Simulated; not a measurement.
# La started on a Ga site and Ga started on a La site in perovskite LaGaO3, 40 atoms, charge 0, part 2 of 3

unnamed code, PAW. Earlier steps stand in the parts before.

### Step 3. Single point with HSE06

File in.yaml:

```yaml
crystal:
  lattice:
    - [7.729308, 0.000000, 0.000000]
    - [0.000000, 7.729308, 0.000000]
    - [0.000000, 0.000000, 7.729308]
  atoms:
    - { symbol: Ga, position: [0.922674, 0.946050, 0.993447] }
    - { symbol: Ga, position: [0.240583, 0.250821, 0.745401] }
    - { symbol: Ga, position: [0.256788, 0.751115, 0.247257] }
    - { symbol: Ga, position: [0.250678, 0.763769, 0.751060] }
    - { symbol: Ga, position: [0.744969, 0.241661, 0.255264] }
    - { symbol: Ga, position: [0.757596, 0.249375, 0.751404] }
    - { symbol: Ga, position: [0.741090, 0.744139, 0.258997] }
    - { symbol: Ga, position: [0.743990, 0.743187, 0.742298] }
    - { symbol: La, position: [0.976788, 0.986781, 0.516880] }
    - { symbol: La, position: [0.017331, 0.540444, 0.993964] }
    - { symbol: La, position: [0.985379, 0.481793, 0.500523] }
    - { symbol: La, position: [0.516885, 0.010986, 0.986855] }
    - { symbol: La, position: [0.492137, 0.994394, 0.510515] }
    - { symbol: La, position: [0.514068, 0.510774, 0.995550] }
    - { symbol: La, position: [0.469038, 0.486119, 0.501973] }
    - { symbol: La, position: [0.212017, 0.208476, 0.207922] }
    - { symbol: O, position: [0.239901, 0.345445, 0.963819] }
    - { symbol: O, position: [0.291411, 0.226117, 0.505992] }
    - { symbol: O, position: [0.289557, 0.716458, 0.994574] }
    - { symbol: O, position: [0.218560, 0.804666, 0.501354] }
    - { symbol: O, position: [0.835724, 0.170298, 0.008046] }
    - { symbol: O, position: [0.689331, 0.283392, 0.505921] }
    - { symbol: O, position: [0.726814, 0.786243, 0.002147] }
    - { symbol: O, position: [0.796973, 0.720346, 0.501462] }
    - { symbol: O, position: [0.965696, 0.227551, 0.340801] }
    - { symbol: O, position: [0.996246, 0.236656, 0.701434] }
    - { symbol: O, position: [0.013593, 0.838812, 0.192855] }
    - { symbol: O, position: [0.997414, 0.803562, 0.805451] }
    - { symbol: O, position: [0.517798, 0.277342, 0.188777] }
    - { symbol: O, position: [0.518665, 0.266762, 0.801174] }
    - { symbol: O, position: [0.505962, 0.676422, 0.278516] }
    - { symbol: O, position: [0.501246, 0.728811, 0.713713] }
    - { symbol: O, position: [0.357820, 0.967544, 0.235195] }
    - { symbol: O, position: [0.280230, 0.010640, 0.793669] }
    - { symbol: O, position: [0.195997, 0.515618, 0.278723] }
    - { symbol: O, position: [0.218745, 0.518756, 0.693062] }
    - { symbol: O, position: [0.714469, 0.988275, 0.297406] }
    - { symbol: O, position: [0.729832, 0.994346, 0.720616] }
    - { symbol: O, position: [0.803499, 0.505217, 0.207501] }
    - { symbol: O, position: [0.780773, 0.503097, 0.792883] }
  symmetry: { detect: false }
kpoints:
  mp_grid: { grid: [1, 1, 1], shift: [0.25, 0.25, 0.25] }
hamiltonian:
  xc: hse06
scf:
  occupations: { method: fermi_dirac, width: 0.01 }
output:
  forces: true
  eigenvalues: true
  populations: true
  eigenstates: { kpoints: [[0.25, 0.25, 0.25]], e_range: [-6.0, 6.0], localisation: true }
  write_density: true
  write_potential: true
  elf: true
  volumetric_format: npy
```

Command:

```
dft run in.yaml --threads 8 --pin off --max-ram 13300MiB --runs-dir r --events-out ev --progress --plain
```

Standard output:

```text
La: projections on atomic orbitals take those of the free atom [Kr 4d10] 4f0 5s2 5p6 5d1 6s2, of charge +0.00 (hamiltonian.pseudopotentials.projection_atoms); the dataset's partial waves leave at most 1.9e-5 of an orbital's norm unspanned inside its sphere
Pseudopotentials: kind: paw
Functional definition: HSE06
  parameter a = 0.25
  parameter omega = 0.11/bohr
  exchange = pbe_x - a*pbe_x_sr(omega) + a*exact_x_sr(omega)
  correlation = pbe_c
Crystal: 40 atoms, lattice volume = 461.766 Å³
Basis set: ecut = 420 eV, 9045 PW (Γ), exchange–correlation on 108×108×108 points (8 copies of the dense FFT grid, shifted against one another)
Bands: 208, of which v1, the nominal top of the filled ones, is band 168 counted from 1 (167 counted from 0)
Symmetry: 1 space group operations
k-points: 1
Non-local potential: Ga, projectors of the file, l = 0: 2, l = 1: 2, l = 2: 3, l = 3: 1
Non-local potential: La, projectors of the file, l = 0: 3, l = 1: 2, l = 2: 2, l = 3: 3
Non-local potential: O, projectors of the file, l = 0: 2, l = 1: 2, l = 2: 1
PAW form: soft (Blöchl's): semilocal exchange-correlation on the pseudo side does not see the compensation charge
PAW frozen core: Ga, regenerated for the run's functional, and the local potential with it (the file was generated under x = pbe(κ = 0.804, μ = 0.2195149727645171), c = pbe(β = 0.06672455060314922))
PAW frozen core: La, regenerated for the run's functional, and the local potential with it (the file was generated under x = pbe(κ = 0.804, μ = 0.2195149727645171), c = pbe(β = 0.06672455060314922))
PAW frozen core: O, regenerated for the run's functional, and the local potential with it (the file was generated under x = pbe(κ = 0.804, μ = 0.2195149727645171), c = pbe(β = 0.06672455060314922))
PAW one-centre angular grid: Ga, 590 points (default); XC on 64 Gauss nodes
PAW one-centre angular grid: La, 590 points (default); XC on 64 Gauss nodes
PAW one-centre angular grid: O, 110 points (default); XC on 96 Gauss nodes
Initial density: superposition of atomic densities (neutral atoms: chi_scale 0, normalization atom), corrected by the library's trained network
Initial wavefunctions: pseudopotential atomic-orbital guess
Functional: x = pbe(κ = 0.804, μ = 0.2195149727645171), c = pbe(β = 0.06672455060314922), warm-up for x = pbe(κ = 0.804, μ = 0.2195149727645171) + 0.25 (exact − pbe) at short range (hse, ω = 0.20786987370883472 Å⁻¹), c = pbe(β = 0.06672455060314922); HSE06 as pw.x's `hse` composes it (authors' and Libxc's form: `xc: wpbeh`)
SCF iter   1: F=—  HF=-93924.113598 eV  |F-HF|=—  |Δ(HF+E_count)|=         —  Δρ=3.74e-3  dr2=8.60e-2  ethr=1.77e-3  ⟨swp⟩=5.0  Hψ=942  notcnv=0
preconditioner: auto → none  [insulator: Δε(μ)=3.627 eV  Ē_g=14.994 eV  σ=0.010 eV  W_gap=1.00  n_scr=146 (ndim 8)  ℏωp=31.7 eV  f_vac=0.001  D(μ)=0.00/eV (n_scr^D=0)]
SCF iter   2: F=—  HF=-93924.137073 eV  |F-HF|=—  |Δ(HF+E_count)|=   2.35e-2  Δρ=3.52e-3  dr2=7.30e-2  ethr=2.56e-5  ⟨swp⟩=5.0  Hψ=756  notcnv=0  defer=40
iter 3 solved again at ethr=1.16e-6 eV; its pass at ethr=2.17e-5 eV (dr2=3.91e-3 eV) is discarded
SCF iter   3: F=—  HF=-93924.122872 eV  |F-HF|=—  |Δ(HF+E_count)|=   1.42e-2  Δρ=1.33e-3  dr2=3.91e-3  ethr=1.16e-6  ⟨swp⟩=4.0  Hψ=1109  notcnv=0  defer=1
SCF iter   4: F=-93924.124573 eV  HF=-93924.124774 eV  |F-HF|=2.01e-4  |Δ(HF+E_count)|=   1.90e-3  Δρ=5.76e-4  dr2=9.35e-4  ethr=1.16e-6  ⟨swp⟩=9.0  Hψ=647  notcnv=0  defer=1
SCF 1 stopped early in 4 iterations: F = -93924.124573 eV  dr2 = 9.35e-4
Initial density: handed on by an earlier stage of this run
Initial wavefunctions: those handed on with the density
Functional: x = pbe(κ = 0.804, μ = 0.2195149727645171) + 0.25 (exact − pbe) at short range (hse, ω = 0.20786987370883472 Å⁻¹), c = pbe(β = 0.06672455060314922); HSE06 as pw.x's `hse` composes it (authors' and Libxc's form: `xc: wpbeh`)
Exchange kernel: α = 0.2500, screened, ω = 0.2079 Å⁻¹, Wigner–Seitz truncation, v(0) = 756.4176 eV·Å³, q-mesh 1×1×1, nearest image of the exchange supercell L = 7.73 Å, pair-density grid 40×40×40, without the augmentation charges, whose exchange is taken in its separable form (sized by the pseudopotential files, 54×54×54 at the most)
Frozen-core exchange: fock
SCF iter   1: F=—  HF=-93962.500652 eV  |F-HF|=—  |Δ(HF+E_count)|=         —  Δρ=1.44e-2  dr2=9.63e-1  ethr=2.78e-6  ⟨swp⟩=15.0  Hψ=1468  notcnv=0
preconditioner: auto → none  [insulator: Δε(μ)=5.311 eV  Ē_g=19.150 eV  σ=0.010 eV  W_gap=1.00  n_scr=146 (ndim 8)  ℏωp=31.7 eV  f_vac=0.002  D(μ)=0.00/eV (n_scr^D=0)]
SCF iter   2: F=—  HF=-93962.146930 eV  |F-HF|=—  |Δ(HF+E_count)|=   3.54e-1  Δρ=7.62e-3  dr2=1.37e-1  ethr=2.78e-6  ⟨swp⟩=7.0  Hψ=1027  notcnv=0  defer=39
SCF iter   3: F=—  HF=-93962.340262 eV  |F-HF|=—  |Δ(HF+E_count)|=   1.93e-1  Δρ=4.02e-3  dr2=4.81e-2  ethr=2.78e-6  ⟨swp⟩=11.0  Hψ=1070  notcnv=0
SCF iter   4: F=—  HF=-93962.327381 eV  |F-HF|=—  |Δ(HF+E_count)|=   1.29e-2  Δρ=1.58e-3  dr2=5.79e-3  ethr=2.78e-6  ⟨swp⟩=6.0  Hψ=748  notcnv=0
SCF iter   5: F=—  HF=-93962.327055 eV  |F-HF|=—  |Δ(HF+E_count)|=   3.26e-4  Δρ=4.01e-4  dr2=2.45e-3  ethr=1.21e-6  ⟨swp⟩=4.0  Hψ=583  notcnv=0
SCF iter   6: F=—  HF=-93962.339714 eV  |F-HF|=—  |Δ(HF+E_count)|=   1.27e-2  Δρ=1.08e-3  dr2=4.75e-3  ethr=2.75e-7  ⟨swp⟩=8.0  Hψ=953  notcnv=0  defer=24
SCF iter   7: F=—  HF=-93962.338298 eV  |F-HF|=—  |Δ(HF+E_count)|=   1.42e-3  Δρ=1.65e-4  dr2=1.91e-4  ethr=2.75e-7  ⟨swp⟩=5.0  Hψ=685  notcnv=0
SCF iter   8: F=-93962.338242 eV  HF=-93962.338256 eV  |F-HF|=1.41e-5  |Δ(HF+E_count)|=   4.14e-5  Δρ=6.08e-5  dr2=3.49e-5  ethr=4.09e-8  ⟨swp⟩=4.0  Hψ=549  notcnv=0
SCF 2 stopped early in 8 iterations: F = -93962.338242 eV  dr2 = 3.49e-5
  Residual-converged pass: ⟨swp⟩=4.0  Hψ=696  notcnv=0  max |occ|·‖R‖ = 3.8e-6 eV (tolerance 6.7e-6 eV)  dr2=3.49e-5  dr2_onsite=2.13e-6  max |Δocc| = 0.0e0
[... from here the SCF cycle lines were not kept, up to the last twenty ...]
hybrid outer 1: dexx = +2.516e-1 eV, tail = 1.06e-3 eV
SCF iter   1: F=—  HF=-93962.326048 eV  |F-HF|=—  |Δ(HF+E_count)|=         —  Δρ=9.17e-5  dr2=5.49e-5  ethr=1.57e-6  ⟨swp⟩=10.0  Hψ=664  notcnv=0
preconditioner: auto → none  [insulator: Δε(μ)=5.208 eV  Ē_g=17.687 eV  σ=0.010 eV  W_gap=1.00  n_scr=146 (ndim 8)  ℏωp=31.0 eV  f_vac=0.003  D(μ)=0.00/eV (n_scr^D=0)]
SCF iter   2: F=—  HF=-93962.326047 eV  |F-HF|=—  |Δ(HF+E_count)|=   1.31e-6  Δρ=2.49e-5  dr2=3.44e-6  ethr=1.44e-8  ⟨swp⟩=4.0  Hψ=643  notcnv=0
SCF iter   3: F=—  HF=-93962.326063 eV  |F-HF|=—  |Δ(HF+E_count)|=   1.57e-5  Δρ=1.98e-5  dr2=1.21e-6  ethr=5.43e-10  ⟨swp⟩=7.0  Hψ=821  notcnv=0
SCF iter   4: F=—  HF=-93962.326062 eV  |F-HF|=—  |Δ(HF+E_count)|=   2.23e-7  Δρ=8.39e-6  dr2=1.69e-7  ethr=3.45e-10  ⟨swp⟩=4.0  Hψ=467  notcnv=0
SCF iter   5: F=—  HF=-93962.326062 eV  |F-HF|=—  |Δ(HF+E_count)|=   1.67e-8  Δρ=3.70e-6  dr2=7.34e-8  ethr=3.63e-11  ⟨swp⟩=4.0  Hψ=508  notcnv=0
SCF iter   6: F=—  HF=-93962.326063 eV  |F-HF|=—  |Δ(HF+E_count)|=   2.92e-7  Δρ=2.99e-6  dr2=4.17e-8  ethr=1.32e-11  ⟨swp⟩=8.0  Hψ=829  notcnv=0
SCF iter   7: F=-93962.326063 eV  HF=-93962.326063 eV  |F-HF|=8.44e-10  |Δ(HF+E_count)|=   1.13e-8  Δρ=5.29e-7  dr2=1.74e-9  ethr=1.21e-11  ⟨swp⟩=4.0  Hψ=463  notcnv=0
SCF 3 converged in 7 iterations: F = -93962.326063 eV  dr2 = 1.74e-9
  Residual-converged pass: ⟨swp⟩=3.0  Hψ=518  notcnv=0  max |occ|·‖R‖ = 1.0e-6 eV (tolerance 2.0e-6 eV)  dr2=1.95e-9  dr2_onsite=8.60e-11  max |Δocc| = 0.0e0
hybrid outer 2: dexx = +1.510e-5 eV, tail = 2.69e-7 eV, Δε = 3.81e-3 eV (about 9.00e-5 eV left of the loop's levels), ΔF = 1.02e-2 eV/Å (tail 2.05e-3)
SCF iter   1: F=—  HF=-93962.326060 eV  |F-HF|=—  |Δ(HF+E_count)|=         —  Δρ=2.28e-6  dr2=2.45e-8  ethr=4.00e-10  ⟨swp⟩=12.0  Hψ=791  notcnv=0
preconditioner: auto → none  [insulator: Δε(μ)=5.209 eV  Ē_g=17.683 eV  σ=0.010 eV  W_gap=1.00  n_scr=146 (ndim 8)  ℏωp=31.0 eV  f_vac=0.003  D(μ)=0.00/eV (n_scr^D=0)]
SCF iter   2: F=-93962.326060 eV  HF=-93962.326060 eV  |F-HF|=7.86e-10  |Δ(HF+E_count)|=   7.45e-9  Δρ=5.25e-7  dr2=2.12e-9  ethr=6.89e-12  ⟨swp⟩=4.0  Hψ=457  notcnv=0
SCF 4 converged in 2 iterations: F = -93962.326060 eV  dr2 = 2.12e-9
  Residual-converged pass: ⟨swp⟩=3.0  Hψ=453  notcnv=0  max |occ|·‖R‖ = 2.1e-6 eV (tolerance 2.9e-6 eV)  dr2=2.17e-9  dr2_onsite=8.87e-11  max |Δocc| = 0.0e0
hybrid outer 3: dexx = +7.155e-9 eV, tail = 4.55e-9 eV, Δε = 6.75e-5 eV (about 1.11e-5 eV left of the loop's levels), ΔF = 6.81e-5 eV/Å (tail 1.96e-4)
NSCF: frozen V_eff on 1 k-points
hybrid SCF converged: 3 outer / 17 inner (+4 warm-up), last move |dexx| = 7.16e-9 eV, tail = 4.55e-9 eV
Stability not checked: this state was not tested for a lower state beside it, because the functional holds exact exchange (a hybrid, or Hartree-Fock), whose exchange loop this test does not read (fock_operator; see scf.lower_state_search)
Free energy (F): -93962.326060 eV
Harris-Foulkes:  -93962.326060 eV  (|F-HF|=7.86e-10)
Internal energy: -93962.326060 eV  (E = F + TS)
E sigma→0 (E₀):  -93962.326060 eV
Fermi energy:    13.222651 eV
--- Per-component energies (eV) ---
  E_band       = -66.344406
  E_kinetic    = 6781.231928
  E_local      = -23965.989685  (includes V_loc(G=0)·N_el)
  E_nonlocal   = 5366.518312
  E_hartree    = 10619.503736
  E_xc         = -2786.316168
  E_vxc        = -3147.024137  (∫ρ·V_xc dr)
  E_exx        = -1039.992431  (= α·E_x^exact, valence–valence)
  E_paw        = -62813.578755  (= ΣΔE_a)
  E_vpaw       = -4260.162783  (= ΣTr[D̂ρ^β])
  E_aug_tail   = 0.057575  (compensation charges beyond the density's cutoff)
  E_ewald      = -26122.658185
  E_core_change = -1.102367  (= ΣΔE_core)
  E_smearing   = -0.000000  (= −TS)
  E_closure    = -0.000020  (closes the sum)
  Σ components = -93962.326060   (vs F -93962.326060, Δ=0.00e0)
--- Forces (eV/Å), atoms counted from 1 ---
  atom   1  Ga    -0.10102175    -0.12662499     0.03119579
  atom   2  Ga    -0.02908846    -0.00431688     0.01852753
  atom   3  Ga     0.07768610     0.02090018    -0.00942524
  atom   4  Ga     0.03448290    -0.00918984     0.00770258
  atom   5  Ga     0.02064607    -0.02053386     0.08987633
  atom   6  Ga    -0.03789771    -0.00052135    -0.08154376
  atom   7  Ga    -0.09467174    -0.01322831     0.03476226
  atom   8  Ga    -0.02415154     0.02173331    -0.03171059
  atom   9  La     0.00638619     0.02058477    -0.02995505
  atom  10  La     0.05161343    -0.05301652     0.00269657
  atom  11  La     0.04068287    -0.02345081    -0.02819458
  atom  12  La    -0.03764059     0.01471717     0.03028819
  atom  13  La    -0.04837347     0.04992445    -0.03953558
  atom  14  La    -0.04819819    -0.03957039     0.03195187
  atom  15  La    -0.01557618    -0.03381175    -0.03846233
  atom  16  La    -0.02096883     0.00320706     0.00283306
  atom  17  O     -0.09901419    -0.12335682    -0.12445248
  atom  18  O      0.01202223    -0.00020561     0.22199765
  atom  19  O     -0.06091926     0.04907212    -0.03156667
  atom  20  O      0.02173315    -0.03213481     0.04338827
  atom  21  O      0.04892126    -0.23406801    -0.00914740
  atom  22  O      0.07456648     0.00963439     0.01763372
  atom  23  O      0.13277332     0.09989998    -0.00271995
  atom  24  O     -0.05965216     0.01760936     0.02717586
  atom  25  O     -0.13778797    -0.03196687    -0.10112863
  atom  26  O     -0.03824894     0.00721511     0.09557341
  atom  27  O     -0.03299256     0.06943227    -0.21226246
  atom  28  O     -0.07824910     0.07679512     0.12496433
  atom  29  O      0.24340468    -0.01851170     0.02382202
  atom  30  O      0.13296431    -0.00685630    -0.04367791
  atom  31  O      0.10238066     0.09619484     0.00739180
  atom  32  O      0.09474232     0.01896967     0.04229903
  atom  33  O     -0.12242997    -0.13408584    -0.05226792
  atom  34  O     -0.04211001    -0.00641202    -0.04739370
  atom  35  O      0.01232946     0.22430955    -0.00607359
  atom  36  O      0.01204853     0.08405291     0.06665232
  atom  37  O      0.04413291    -0.06834707    -0.07631993
  atom  38  O      0.04549908    -0.03081704     0.05746453
  atom  39  O     -0.05275097     0.08030319     0.03668527
  atom  40  O     -0.02725884     0.04647951    -0.04907317
  max |Σ_I F_I| component: 2.86e-5 eV/Å
--- Band table (eV) ---
  k-point 0: bands = ["-21.1777", "-21.1398", "-21.0248", "-20.9400", "-20.8714", "-20.8355", "-20.7160", "-20.4058", "-9.9890", "-9.6705", "-9.5248", "-9.3433", "-9.1931", "-9.1640", "-8.9480", "-8.8190", "-8.6627", "-8.5600", "-8.5013", "-8.4328", "-8.4193", "-8.3487", "-8.2605", "-8.1356", "-8.0636", "-8.0152", "-7.9763", "-7.9010", "-7.8253", "-7.7514", "-7.6825", "-7.5631", "-5.1921", "-5.1617", "-5.1005", "-4.9640", "-4.9189", "-4.6213", "-4.5760", "-4.5548", "-4.5026", "-4.4901", "-4.3865", "-4.3597", "-4.3296", "-4.3104", "-4.2673", "-4.2424", "-4.2317", "-4.1988", "-4.1809", "-4.1552", "-4.1338", "-4.1269", "-4.0894", "-4.0759", "-4.0401", "-4.0119", "-3.9902", "-3.9836", "-3.9661", "-3.9429", "-3.9271", "-3.9131", "-3.8836", "-3.8504", "-3.8228", "-3.7857", "-3.7660", "-3.7438", "-3.6936", "-3.6692", "-3.6129", "-3.5313", "-3.4772", "-3.4470", "-3.3995", "-3.3632", "-3.3291", "-3.2691", "-3.2507", "-3.1618", "-3.1293", "-3.0800", "-2.9788", "-2.9466", "-2.8966", "-2.7641", "-2.7228", "-2.5876", "-2.5378", "-2.5007", "-2.3482", "-2.1411", "-1.8059", "-1.7186", "2.8884", "3.7713", "3.9007", "4.1480", "4.2720", "4.7014", "4.9283", "5.3195", "5.7974", "5.9765", "6.1859", "6.3542", "6.4685", "6.5386", "6.6481", "6.7228", "6.8025", "6.8404", "6.9365", "7.0457", "7.0928", "7.2042", "7.3149", "7.4701", "7.6115", "7.7189", "7.7870", "7.8720", "7.9494", "7.9965", "8.1011", "8.1582", "8.2528", "8.3296", "8.3435", "8.4059", "8.4544", "8.5328", "8.5963", "8.6310", "8.7112", "8.7427", "8.8342", "8.8899", "8.9253", "9.0028", "9.0233", "9.0772", "9.1326", "9.2059", "9.2617", "9.3420", "9.3792", "9.4163", "9.4526", "9.5409", "9.5727", "9.5921", "9.6563", "9.7299", "9.8032", "9.8361", "9.8797", "9.9104", "9.9831", "10.0222", "10.1089", "10.1798", "10.2199", "10.2983", "10.4313", "10.6184", "15.8269", "17.0840", "17.2884", "17.3487", "17.5842", "17.6615", "17.7684", "17.8864", "17.9955", "18.0966", "18.1364", "18.1906", "18.2829", "18.3494", "18.3923", "18.4423", "18.5109", "18.5359", "18.5575", "18.6007", "18.6549", "18.6793", "18.6885", "18.7110", "18.7408", "18.7625", "18.7816", "18.8045", "18.8134", "18.8378", "18.8505", "18.8657", "18.8890", "18.9132", "18.9367", "18.9547", "18.9585", "18.9803", "19.0040", "19.0200"]
--- Löwdin populations: 40 sites ---
  site symbol       q [e]
     0     Ga     11.9663
     1     Ga     12.0305
     2     Ga     12.0365
     3     Ga     12.0384
     4     Ga     12.0307
     5     Ga     12.0328
     6     Ga     12.0273
     7     Ga     12.0372
     8     La      9.8665
     9     La      9.8625
    10     La      9.9089
    11     La      9.8727
    12     La      9.8546
    13     La      9.8688
    14     La      9.8663
    15     La     10.1265
    16      O      6.5524
    17      O      6.6015
    18      O      6.6544
    19      O      6.6675
    20      O      6.6864
    21      O      6.6632
    22      O      6.6598
    23      O      6.6561
    24      O      6.5308
    25      O      6.6599
    26      O      6.6918
    27      O      6.6539
    28      O      6.6188
    29      O      6.6566
    30      O      6.6505
    31      O      6.6839
    32      O      6.5508
    33      O      6.6849
    34      O      6.6281
    35      O      6.6508
    36      O      6.6737
    37      O      6.6649
    38      O      6.6715
    39      O      6.6735
  spilling = 0.003238 (of n_electrons = 336.000000)
```

Wall time 1.7 min (8 threads of Intel Xeon Platinum 8259CL at 2.50GHz, shared host); peak memory 2.3 GiB.

Spacing of the frontier levels at the single k point (¼, ¼, ¼): 5.21 eV (10.618 to 15.827 eV).

The states next to the gap (eigenstates.tsv), from the top filled level:

| level (eV) | spin | filling | atoms sharing it | main element | its share | largest atom |
| --- | --- | --- | --- | --- | --- | --- |
| -0.60 | both | 2.00 | 18.4 | O | 0.91 | O39 (0.10) |
| -0.51 | both | 2.00 | 19.0 | O | 0.91 | O37 (0.12) |
| -0.44 | both | 2.00 | 20.5 | O | 0.90 | – |
| -0.40 | both | 2.00 | 20.5 | O | 0.91 | – |
| -0.32 | both | 2.00 | 12.6 | O | 0.91 | O30 (0.20) |
| -0.19 | both | 2.00 | 12.2 | O | 0.89 | O33 (0.19) |
| 0.00 | both | 2.00 | 8.3 | O | 0.89 | O36 (0.25) |
| 5.21 | both | 0.00 | 8.0 | O | 0.50 | Ga1 (0.30) |

On these atoms HSE06 leaves forces up to 0.25 eV/Å (on O29), as they were relaxed at another level of theory (and may have been on other k points).

[end of part 2 of 3]
